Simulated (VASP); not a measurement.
The system is InGaN2.

```
Ga N In
1.0
     3.34001    0.00000    0.00000
     0.00000    3.34001    0.00000
     0.00000    0.00000    4.72278
Ga N In
1 2 1
Direct
  0.00000 0.00000 0.00000
  0.00000 0.50000 0.21938
  0.50000 0.00000 0.78062
  0.50000 0.50000 0.50000
```

The cell was built by a generator and needn't be a form met in nature.

The cell isn't the ideal one: uniaxial_z strain -1.4%.

Base run:

* Program: VASP 6.6.1
* Functional: r2SCAN
* Potentials or basis: VASP PAW PBE potentials, release 64 (Ga_d, N, In_d)
* Cutoff: 520 eV
* k mesh: 8 × 8 × 6
* Occupations: gaussian, width 0.01 eV
* Spin: no spin polarisation

Its results: band gap on the k mesh 0.74 eV, direct; pressure 3.1 GPa; largest force 0.023 eV/Å.

Q: The run is repeated on the same cell with these changes: functional from r2SCAN to PBE; occupations from gaussian, width 0.01 eV to fermi-dirac, width 0.02 eV. What comes out?

A: Band gap on the k mesh 0.40 eV, direct; pressure 7.5 GPa; largest force 0.012 eV/Å.

Caveats: spin-orbit coupling is left out, which moves the levels of the heavy elements; the PAW data sets were made with another functional, which shifts forces and pressure a little (some runs).

Wall-clock times with 4 atoms in the input: PBE single point, 33 s; r2SCAN single point, 2.4 min. They ran on one MPI rank of Intel Xeon 6975P-C (Granite Rapids). Launch command: `mpirun -np 1 vasp_std > vasp.out`. Each time covers all that its run computed. The hosts were shared, so the times are rough.
